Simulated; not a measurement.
# YAs: from bands to localised orbitals, part 2 of 2

Where do the localised orbitals of YAs sit, how far are they spread, and how do the settings change that? The runs, in order: PBE, anion s p, 6×6×6; PBE, anion s p, 4×4×4; PBE, anion s p, 8×8×8; PBE, anion p, 6×6×6; PBE, metal d and anion p, 6×6×6; PBE, metal d and anion p, disentangled, 6×6×6; PBE, metal d, 6×6×6; r2SCAN, anion s p, 6×6×6; r2SCAN, metal d, 6×6×6 (level, trial orbitals, Wannier mesh).

Plane waves, PAW. Earlier steps stand in the parts before.

### 7 PBE, metal d and anion p, disentangled, 6×6×6

The COD entry's cell or inner coordinates are ideal or old and differ from later refinements, so a difference from it is no clean test against experiment.

The input, input.yaml:

```yaml
crystal:
  lattice:
    - [0.0, 2.9127986579, 2.9127986579]
    - [2.9127986579, 0.0, 2.9127986579]
    - [2.9127986579, 2.9127986579, 0.0]
  atoms:
    - { symbol: "Y", position: [0.5, 0.5, 0.5] }
    - { symbol: As, position: [0.0, 0.0, 0.0] }
kpoints:
  mp_grid: { grid: [6, 6, 6] }
  band_path:
    path:
      - [[0.0, 0.0, 0.0], [0.5, 0.0, 0.5], [0.625, 0.25, 0.625]]
      - [[0.375, 0.375, 0.75], [0.0, 0.0, 0.0], [0.5, 0.5, 0.5], [0.5, 0.25, 0.75], [0.5, 0.0, 0.5]]
    npoints: 10
hamiltonian:
  xc: pbe
scf:
  occupations: { method: fermi_dirac, width: 0.02 }
  n_extra_bands: 8
output:
  forces: false
  stress: false
  eigenvalues: true
  wannier:
    kmesh: [6, 6, 6]
    projections: [{ species: "Y", l: d, shell: 4 }, { species: As, l: p, shell: 4 }]
    minimise: true
    write_hr: true
    conv_tol: 1.0e-08
    max_iter: 3000
    disentanglement: { window: [0.94, 19.94], frozen_window: [4.94, 11.94] }
  write_density: true
  write_potential: true
  elf: true
  volumetric_format: npy
```

On the command line:

```bash
dft run input.yaml --threads 4 --pin off --max-ram 3686MiB --backend cpu --events-out ev --progress --plain --runs-dir out
```

The program printed:

```text
Warning: RAYON_NUM_THREADS=4 ignored (pool sized by the plan → 4); use --threads N
scf.n_extra_bands = 8 over 13 filled bands (N_el = 26.0): the run solves 21 bands
Engine: dft, aarch64-unknown-linux-gnu
Pseudopotentials: kind: paw
Pseudopotential: Y, paw, valence charge 11, recommended cutoff 420 eV (normal), Y.paw
Pseudopotential: As, paw, valence charge 15, recommended cutoff 420 eV (normal), As.paw
Functional definition: PBE
  parameter kappa = 0.804
  parameter beta = 0.06672455060314922
  exchange = pbe_x(kappa = kappa, mu = beta*pi^2/3)
  correlation = pbe_c(beta = beta)
Crystal: 2 atoms, lattice volume = 49.427 Å³
Basis set: ecut = 420 eV, 941 PW (Γ)
Bands: 21, of which v1, the nominal top of the filled ones, is band 13 counted from 1 (12 counted from 0)
Symmetry: 48 space group operations
Space group: Fm-3m (ITA 225), of the structure as read, at distance tolerance 3.7e-5 Å
k-points: 16 of 216
Non-local potential: Y, projectors of the file, l = 0: 3, l = 1: 2, l = 2: 2, l = 3: 1
Non-local potential: As, projectors of the file, l = 0: 2, l = 1: 2, l = 2: 3, l = 3: 1
PAW form: soft (Blöchl's): semilocal exchange-correlation on the pseudo side does not see the compensation charge
PAW one-centre angular grid: Y, 590 points (default); XC on 64 Gauss nodes
PAW one-centre angular grid: As, 590 points (default); XC on 64 Gauss nodes
Initial density: superposition of atomic densities (neutral atoms: chi_scale 0, normalization atom), corrected by the library's trained network
Initial wavefunctions: pseudopotential atomic-orbital guess
Functional: x = pbe(κ = 0.804, μ = 0.2195149727645171), c = pbe(β = 0.06672455060314922)
SCF iter   1: F=—  HF=-8707.940908 eV  |F-HF|=—  |Δ(HF+E_count)|=         —  Δρ=9.76e-4  dr2=8.97e-4  ethr=1.77e-3  ⟨swp⟩=6.1  Hψ=1624  notcnv=0
preconditioner: auto → none  [insulator: Δε(μ)=0.272 eV  Ē_g=9.529 eV  σ=0.020 eV  W_gap=1.00  n_scr=14 (ndim 8)  ℏωp=14.9 eV  f_vac=0.000  D(μ)=0.01/eV (n_scr^D=0)  ε∞_Penn≈3.5]
SCF iter   2: F=—  HF=-8707.940946 eV  |F-HF|=—  |Δ(HF+E_count)|=   3.82e-5  Δρ=3.92e-4  dr2=7.67e-5  ethr=3.45e-6  ⟨swp⟩=2.1  Hψ=585  notcnv=0  defer=29
SCF iter   3: F=—  HF=-8707.940953 eV  |F-HF|=—  |Δ(HF+E_count)|=   6.97e-6  Δρ=1.42e-4  dr2=1.06e-5  ethr=2.95e-7  ⟨swp⟩=2.0  Hψ=475  notcnv=0  defer=29
SCF iter   4: F=—  HF=-8707.940954 eV  |F-HF|=—  |Δ(HF+E_count)|=   3.13e-7  Δρ=3.53e-5  dr2=4.79e-7  ethr=4.08e-8  ⟨swp⟩=2.1  Hψ=473  notcnv=0  defer=29
iter 5 did not close the SCF: its close was put off for the readings that it lacked (scf_convergence_deferred on its scf_iter line)
SCF iter   5: F=-8707.940954 eV  HF=-8707.940954 eV  |F-HF|=3.48e-9  |Δ(HF+E_count)|=   2.53e-7  Δρ=4.53e-6  dr2=7.75e-9  ethr=1.84e-9  ⟨swp⟩=2.9  Hψ=497  notcnv=0  defer=29
SCF iter   6: F=-8707.940954 eV  HF=-8707.940954 eV  |F-HF|=3.64e-12  |Δ(HF+E_count)|=   7.69e-9  Δρ=4.67e-7  dr2=1.16e-10  ethr=2.98e-11  ⟨swp⟩=4.2  Hψ=1243  notcnv=0
SCF 1 converged in 6 iterations: F = -8707.940954 eV  dr2 = 1.16e-10
NSCF: frozen V_eff on 62 k-points
NSCF: frozen V_eff on 19 k-points
the Wannier pass solved 19 of the 216 points of its mesh, and has the states at the others by symmetry: states obtained by the crystal's operations at points that were solved too leave a residual of 4.00e-13 eV (read by the count's bands and the next), within 4.17e-6 eV
NSCF: frozen V_eff on 19 k-points
the Wannier pass solved 19 of the 216 points of its mesh, and has the states at the others by symmetry: states obtained by the crystal's operations at points that were solved too leave a residual of 3.01e-13 eV (read by the count's bands and the next), within 4.17e-6 eV
SCF converged after 6 iterations
Free energy (F): -8707.940954 eV
Harris-Foulkes:  -8707.940954 eV  (|F-HF|=3.64e-12)
Internal energy: -8707.940918 eV  (E = F + TS)
E sigma→0 (E₀):  -8707.940936 eV
Entropy (-TS):   -0.000036 eV (-0.018 meV/atom)
Fermi energy:    10.273979 eV
--- Per-component energies (eV) ---
  E_band       = -323.865160
  E_kinetic    = 409.485535
  E_local      = -2342.539182  (includes V_loc(G=0)·N_el)
  E_nonlocal   = -621.268531
  E_hartree    = 1166.076125
  E_xc         = -254.093923
  E_vxc        = -280.430057  (∫ρ·V_xc dr)
  E_paw        = -4660.582545  (= ΣΔE_a)
  E_vpaw       = 178.734346  (= ΣTr[D̂ρ^β])
  E_aug_tail   = 0.000012  (compensation charges beyond the density's cutoff)
  E_ewald      = -2405.018409
  E_smearing   = -0.000036  (= −TS)
  E_closure    = -0.000000  (closes the sum)
  Σ components = -8707.940954   (vs F -8707.940954, Δ=0.00e0)
--- Band table (eV; the first three rows and the last of 16) ---
  k-point 0: bands = ["-31.9897", "-23.9214", "-23.9214", "-23.9075", "-23.9075", "-23.9075", "-11.9307", "-11.9307", "-11.9307", "-0.4487", "10.9407", "10.9407", "10.9407", "11.8616", "11.8616", "11.8616", "12.5967", "12.5967", "14.0439", "18.1393", "23.8909"]
  k-point 1: bands = ["-31.9867", "-23.9216", "-23.9216", "-23.9074", "-23.9073", "-23.9073", "-11.9817", "-11.9338", "-11.9338", "-0.1596", "9.0686", "9.8411", "9.8411", "12.3212", "12.3226", "12.3226", "14.1246", "14.1246", "15.6632", "18.9819", "21.6407"]
  k-point 2: bands = ["-31.9807", "-23.9220", "-23.9220", "-23.9073", "-23.9070", "-23.9070", "-12.0810", "-11.9400", "-11.9400", "0.5167", "7.0510", "8.8337", "8.8337", "12.9237", "13.3334", "13.3334", "16.2637", "16.4642", "16.4642", "19.5639", "19.5639"]
  k-point 15: bands = ["-31.9745", "-23.9214", "-23.9200", "-23.9075", "-23.9066", "-23.9062", "-12.0645", "-12.0173", "-11.9974", "0.6599", "7.8497", "8.4878", "8.4939", "12.0364", "14.1268", "14.1857", "14.8813", "15.1261", "17.3948", "19.8307", "20.5529"]
Wannier search: line search 1 of at most 3000: gauge-dependent spread (as the search counts it) 1.2827886 Å², largest recent change 4.8e-1 Å² and fall left 3.7e-4 Å² against conv_tol 1.0e-8 Å², 0 stops escaped
```

Wall time 4.9 s (4 threads of Arm Neoverse N1, shared host); peak memory 0.39 GiB.

The windows are typed on the program's own energy scale, on which the last band filled by count tops at 10.94 eV (the bands overlap, so it is not filled everywhere).

The head of wannier.spreads.toml:

```toml
omega_i_ang2 = 19.146332339793474
omega_d_ang2 = 0.000000000000000000000000003244952728068561
omega_od_ang2 = 1.2415019957078888
omega_total_ang2 = 20.387834335501363
least_projectability = 0.3164256358553895
b_vectors_match_mmn = true
n_iter = 24
converged = true
rejected_fitted_steps = 1
dis_converged = true
dis_n_iter = 98
dis_n_moved = 0
dis_level_miss = 0.005721335200567931
```

The functions (centres in Å, on-site energies from the highest level of the last filled band):

| n | x | y | z | spread (Å²) | on-site (eV) | nearest atoms | distance (Å) |
| --- | --- | --- | --- | --- | --- | --- | --- |
| 1 | 2.913 | 2.913 | 2.913 | 2.670 | 3.300 | Y1 | 0.00 |
| 2 | 2.913 | 2.913 | 2.913 | 2.331 | 2.113 | Y1 | 0.00 |
| 3 | 2.913 | 2.913 | 2.913 | 2.331 | 2.113 | Y1 | 0.00 |
| 4 | 2.913 | 2.913 | 2.913 | 2.670 | 3.300 | Y1 | 0.00 |
| 5 | 2.913 | 2.913 | 2.913 | 2.331 | 2.113 | Y1 | 0.00 |
| 6 | 0.000 | 0.000 | 0.000 | 2.684 | -1.181 | As2 | 0.00 |
| 7 | 0.000 | 0.000 | 0.000 | 2.684 | -1.182 | As2 | 0.00 |
| 8 | 0.000 | 0.000 | 0.000 | 2.684 | -1.181 | As2 | 0.00 |

### 8 PBE, metal d, 6×6×6

Changes to input.yaml since step 7:

```diff
@@ -19,3 +19,3 @@
   occupations: { method: fermi_dirac, width: 0.02 }
-  n_extra_bands: 8
+  n_extra_bands: 6
 output:
@@ -26,3 +26,3 @@
     kmesh: [6, 6, 6]
-    projections: [{ species: "Y", l: d, shell: 4 }, { species: As, l: p, shell: 4 }]
+    projections: [{ species: "Y", l: d, shell: 4 }]
     minimise: true
@@ -31,6 +31 @@
     max_iter: 3000
-    disentanglement: { window: [0.94, 19.94], frozen_window: [4.94, 11.94] }
-  write_density: true
-  write_potential: true
-  elf: true
-  volumetric_format: npy
```

On the command line:

```bash
dft run input.yaml --threads 4 --pin off --max-ram 3686MiB --backend cpu --events-out ev --progress --plain --runs-dir out
```

The program printed, shortened:

```text
Warning: RAYON_NUM_THREADS=4 ignored (pool sized by the plan → 4); use --threads N
scf.n_extra_bands = 6 over 13 filled bands (N_el = 26.0): the run solves 19 bands
[...]
[... 4 set-up lines as earlier in the session ...]
[...]
Crystal: 2 atoms, lattice volume = 49.427 Å³
Basis set: ecut = 420 eV, 941 PW (Γ)
Bands: 19, of which v1, the nominal top of the filled ones, is band 13 counted from 1 (12 counted from 0)
[... 2 set-up lines as earlier in the session ...]
k-points: 16 of 216
[...]
SCF iter   1: F=—  HF=-8707.940942 eV  |F-HF|=—  |Δ(HF+E_count)|=         —  Δρ=9.55e-4  dr2=8.44e-4  ethr=1.77e-3  ⟨swp⟩=6.1  Hψ=1433  notcnv=0
[...]
NSCF: frozen V_eff on 19 k-points
the Wannier pass solved 19 of the 216 points of its mesh, and has the states at the others by symmetry: states obtained by the crystal's operations at points that were solved too leave a residual of 3.22e-13 eV (read by the count's bands and the next), within 4.17e-6 eV
SCF converged after 6 iterations
Free energy (F): -8707.940954 eV
[...]
E sigma→0 (E₀):  -8707.940936 eV
Entropy (-TS):   -0.000036 eV (-0.018 meV/atom)
Fermi energy:    10.273978 eV
[...]
--- Band table (eV; the first three rows and the last of 16) ---
  k-point 0: bands = ["-31.9897", "-23.9214", "-23.9214", "-23.9075", "-23.9075", "-23.9075", "-11.9307", "-11.9307", "-11.9307", "-0.4487", "10.9407", "10.9407", "10.9407", "11.8616", "11.8616", "11.8616", "12.5967", "12.5967", "14.0439"]
[...]
Wannier search: line search 1 of at most 3000: gauge-dependent spread (as the search counts it) 0.5158225 Å², largest recent change 6.9e-2 Å² and fall left 6.7e-5 Å² against conv_tol 1.0e-8 Å², 0 stops escaped
```

Run time: 3.9 s. Hardware: 4 threads of Arm Neoverse N1, shared host; peak memory 0.4 GiB.

wannier.win names the bands that the functions span: combinations of 11-19 (counted from 1; 13 are filled by count, though the bands overlap). Combinations are drawn from entangled bands, so such a model needn't follow any one band.

The head of wannier.spreads.toml:

```toml
omega_i_ang2 = 20.0659804876649
omega_d_ang2 = 0.0000000000000000000000000047048794283111985
omega_od_ang2 = 0.5157489677305072
omega_total_ang2 = 20.581729455395404
least_projectability = 0.3564372212961963
b_vectors_match_mmn = true
n_iter = 8
converged = true
rejected_fitted_steps = 0
```

The functions (centres in Å, on-site energies from the highest level of the last filled band):

| n | x | y | z | spread (Å²) | on-site (eV) | nearest atoms | distance (Å) |
| --- | --- | --- | --- | --- | --- | --- | --- |
| 1 | 2.913 | 2.913 | 2.913 | 4.944 | 0.593 | Y1 | 0.00 |
| 2 | 2.913 | 2.913 | 2.913 | 3.563 | 1.225 | Y1 | 0.00 |
| 3 | 2.913 | 2.913 | 2.913 | 3.563 | 1.225 | Y1 | 0.00 |
| 4 | 2.913 | 2.913 | 2.913 | 4.949 | 0.593 | Y1 | 0.00 |
| 5 | 2.913 | 2.913 | 2.913 | 3.563 | 1.225 | Y1 | 0.00 |

### 9 r2SCAN, anion s p, 6×6×6

Changes to input.yaml since step 8:

```diff
@@ -16,3 +16,3 @@
 hamiltonian:
-  xc: pbe
+  xc: r2scan
 scf:
@@ -26,3 +26,3 @@
     kmesh: [6, 6, 6]
-    projections: [{ species: "Y", l: d, shell: 4 }]
+    projections: [{ species: As, l: s, shell: 4 }, { species: As, l: p, shell: 4 }]
     minimise: true
@@ -31 +31,5 @@
     max_iter: 3000
+  write_density: true
+  write_potential: true
+  elf: true
+  volumetric_format: npy
```

On the command line:

```bash
dft run input.yaml --threads 4 --pin off --max-ram 3686MiB --backend cpu --events-out ev --progress --plain --runs-dir out
```

The program printed, shortened:

```text
Warning: RAYON_NUM_THREADS=4 ignored (pool sized by the plan → 4); use --threads N
scf.n_extra_bands = 6 over 13 filled bands (N_el = 26.0): the run solves 19 bands
[...]
[... 1 set-up line as earlier in the session ...]
Pseudopotential: Y, paw, valence charge 11, recommended cutoff 500 eV (meta_gga), Y.paw
Pseudopotential: As, paw, valence charge 15, recommended cutoff 500 eV (meta_gga), As.paw
Functional definition: r2SCAN
[...]
Crystal: 2 atoms, lattice volume = 49.427 Å³
Basis set: ecut = 500 eV, 1243 PW (Γ), exchange–correlation on 128×128×128 points (64 copies of the dense FFT grid, shifted against one another)
Bands: 19, of which v1, the nominal top of the filled ones, is band 13 counted from 1 (12 counted from 0)
[... 2 set-up lines as earlier in the session ...]
k-points: 16 of 216
[...]
NSCF: frozen V_eff on 62 k-points
NSCF: frozen V_eff on 19 k-points
the Wannier pass solved 19 of the 216 points of its mesh, and has the states at the others by symmetry: states obtained by the crystal's operations at points that were solved too leave a residual of 2.43e-13 eV (read by the count's bands and the next), within 4.17e-6 eV
SCF converged after 7 iterations
Free energy (F): -8727.957704 eV
[...]
E sigma→0 (E₀):  -8727.957703 eV
Entropy (-TS):   -0.000002 eV (-0.001 meV/atom)
Fermi energy:    10.402948 eV
[...]
--- Band table (eV; the first three rows and the last of 16) ---
  k-point 0: bands = ["-33.5933", "-24.5783", "-24.5783", "-24.5632", "-24.5632", "-24.5632", "-12.8611", "-12.8611", "-12.8611", "-0.9839", "10.7914", "10.7914", "10.7914", "12.0786", "12.0786", "12.0786", "12.7591", "12.7591", "14.7329"]
[...]
Wannier search: line search 1 of at most 3000: gauge-dependent spread (as the search counts it) 3.0178821 Å², largest recent change 1.4e-1 Å² and fall left 1.7e-4 Å² against conv_tol 1.0e-8 Å², 0 stops escaped
```

Wall time 4.4 s (4 threads of Arm Neoverse N1, shared host); peak memory 0.44 GiB.

wannier.win names the bands that the functions span: 10-13 (counted from 1; 13 are filled by count, though the bands overlap).

The head of wannier.spreads.toml:

```toml
omega_i_ang2 = 8.982122779609256
omega_d_ang2 = 0.0018492397491721092
omega_od_ang2 = 1.7188454291073323
omega_total_ang2 = 10.70281744846576
least_projectability = 0.8000873880403974
b_vectors_match_mmn = true
n_iter = 87
converged = true
rejected_fitted_steps = 0
```

The functions (centres in Å, on-site energies from the highest level of the last filled band):

| n | x | y | z | spread (Å²) | on-site (eV) | nearest atoms | distance (Å) |
| --- | --- | --- | --- | --- | --- | --- | --- |
| 1 | -0.357 | -0.444 | 0.237 | 2.676 | -4.633 | As2 | 0.62 |
| 2 | 0.360 | 0.233 | 0.443 | 2.676 | -4.633 | As2 | 0.62 |
| 3 | 0.353 | -0.236 | -0.447 | 2.676 | -4.633 | As2 | 0.62 |
| 4 | -0.356 | 0.447 | -0.233 | 2.676 | -4.633 | As2 | 0.62 |

### 10 r2SCAN, metal d, 6×6×6

Changes to input.yaml since step 9:

```diff
@@ -26,3 +26,3 @@
     kmesh: [6, 6, 6]
-    projections: [{ species: As, l: s, shell: 4 }, { species: As, l: p, shell: 4 }]
+    projections: [{ species: "Y", l: d, shell: 4 }]
     minimise: true
@@ -31,5 +31 @@
     max_iter: 3000
-  write_density: true
-  write_potential: true
-  elf: true
-  volumetric_format: npy
```

On the command line:

```bash
dft run input.yaml --threads 4 --pin off --max-ram 3686MiB --backend cpu --events-out ev --progress --plain --runs-dir out
```

The program printed, shortened:

```text
Warning: RAYON_NUM_THREADS=4 ignored (pool sized by the plan → 4); use --threads N
scf.n_extra_bands = 6 over 13 filled bands (N_el = 26.0): the run solves 19 bands
[...]
[... 4 set-up lines as earlier in the session ...]
[...]
Crystal: 2 atoms, lattice volume = 49.427 Å³
Basis set: ecut = 500 eV, 1243 PW (Γ), exchange–correlation on 128×128×128 points (64 copies of the dense FFT grid, shifted against one another)
Bands: 19, of which v1, the nominal top of the filled ones, is band 13 counted from 1 (12 counted from 0)
[... 2 set-up lines as earlier in the session ...]
k-points: 16 of 216
[...]
NSCF: frozen V_eff on 19 k-points
the Wannier pass solved 19 of the 216 points of its mesh, and has the states at the others by symmetry: states obtained by the crystal's operations at points that were solved too leave a residual of 3.14e-13 eV (read by the count's bands and the next), within 4.17e-6 eV
SCF converged after 7 iterations
Free energy (F): -8727.957704 eV
[...]
E sigma→0 (E₀):  -8727.957703 eV
Entropy (-TS):   -0.000002 eV (-0.001 meV/atom)
Fermi energy:    10.402948 eV
[...]
--- Band table (eV; the first three rows and the last of 16) ---
  k-point 0: bands = ["-33.5933", "-24.5783", "-24.5783", "-24.5632", "-24.5632", "-24.5632", "-12.8611", "-12.8611", "-12.8611", "-0.9839", "10.7914", "10.7914", "10.7914", "12.0786", "12.0786", "12.0786", "12.7591", "12.7591", "14.7329"]
[...]
Wannier search: line search 1 of at most 3000: gauge-dependent spread (as the search counts it) 0.4690219 Å², largest recent change 7.5e-2 Å² and fall left 5.9e-5 Å² against conv_tol 1.0e-8 Å², 0 stops escaped
```

Wall time 7.1 s (4 threads of Arm Neoverse N1, shared host); peak memory 0.52 GiB.

wannier.win names the bands that the functions span: combinations of 11-19 (counted from 1; 13 are filled by count, though the bands overlap). Combinations are drawn from entangled bands, so such a model needn't follow any one band.

The head of wannier.spreads.toml:

```toml
omega_i_ang2 = 19.970318783290065
omega_d_ang2 = 0.000000000000000000000000009294616620155327
omega_od_ang2 = 0.4689578984678239
omega_total_ang2 = 20.43927668175789
least_projectability = 0.35337073329905516
b_vectors_match_mmn = true
n_iter = 8
converged = true
rejected_fitted_steps = 0
```

The functions (centres in Å, on-site energies from the highest level of the last filled band):

| n | x | y | z | spread (Å²) | on-site (eV) | nearest atoms | distance (Å) |
| --- | --- | --- | --- | --- | --- | --- | --- |
| 1 | 2.913 | 2.913 | 2.913 | 4.936 | 0.869 | Y1 | 0.00 |
| 2 | 2.913 | 2.913 | 2.913 | 3.521 | 1.679 | Y1 | 0.00 |
| 3 | 2.913 | 2.913 | 2.913 | 3.521 | 1.679 | Y1 | 0.00 |
| 4 | 2.913 | 2.913 | 2.913 | 4.942 | 0.869 | Y1 | 0.00 |
| 5 | 2.913 | 2.913 | 2.913 | 3.520 | 1.679 | Y1 | 0.00 |

### 11 All runs side by side

| run | functions | total spread (Å²) | invariant part (Å²) | mean spread (Å²) | time |
| --- | --- | --- | --- | --- | --- |
| PBE, anion s p, 6×6×6 | 4 | 11.292 | 9.522 | 2.823 | 2.4 s |
| PBE, anion s p, 4×4×4 | 4 | 9.726 | 8.123 | 2.431 | 1.7 s |
| PBE, anion s p, 8×8×8 | 4 | 12.151 | 10.307 | 3.038 | 3.4 s |
| PBE, anion p, 6×6×6 | 3 | 11.097 | 10.692 | 3.699 | 2.1 s |
| PBE, metal d and anion p, 6×6×6 | 8 | 24.527 | 22.490 | 3.066 | 3.5 s |
| PBE, metal d and anion p, disentangled, 6×6×6 | 8 | 20.388 | 19.146 | 2.548 | 4.9 s |
| PBE, metal d, 6×6×6 | 5 | 20.582 | 20.066 | 4.116 | 3.9 s |
| r2SCAN, anion s p, 6×6×6 | 4 | 10.703 | 8.982 | 2.676 | 4.4 s |
| r2SCAN, metal d, 6×6×6 | 5 | 20.439 | 19.970 | 4.088 | 7.1 s |

### 12 Summary of results

This closing draws on all 2 parts.

| quantity | value |
| --- | --- |
| total spread, PBE, anion s p, 6×6×6 | 11.29 Å² over 4 functions |
| total spread, PBE, anion s p, 4×4×4 | 9.73 Å² over 4 functions |
| total spread, PBE, anion s p, 8×8×8 | 12.15 Å² over 4 functions |
| total spread, PBE, anion p, 6×6×6 | 11.10 Å² over 3 functions |
| total spread, PBE, metal d and anion p, 6×6×6 | 24.53 Å² over 8 functions |
| total spread, PBE, metal d and anion p, disentangled, 6×6×6 | 20.39 Å² over 8 functions |
| total spread, PBE, metal d, 6×6×6 | 20.58 Å² over 5 functions |
| total spread, r2SCAN, anion s p, 6×6×6 | 10.70 Å² over 4 functions |
| total spread, r2SCAN, metal d, 6×6×6 | 20.44 Å² over 5 functions |
| centres of the first set | 0.61 Å from the nearest atom |

**Reading.** With PBE, anion s p, 6×6×6 the 4 functions move off the atoms, with a mean spread of 2.82 Å²; 84 % of the total is gauge invariant. The total spread goes from 9.73 Å² on 4×4×4 to 12.15 Å² on 8×8×8: finite differences in k understate it on coarse meshes. On one set and mesh the functional gives 11.29 (PBE), 10.70 (r2SCAN) Å².
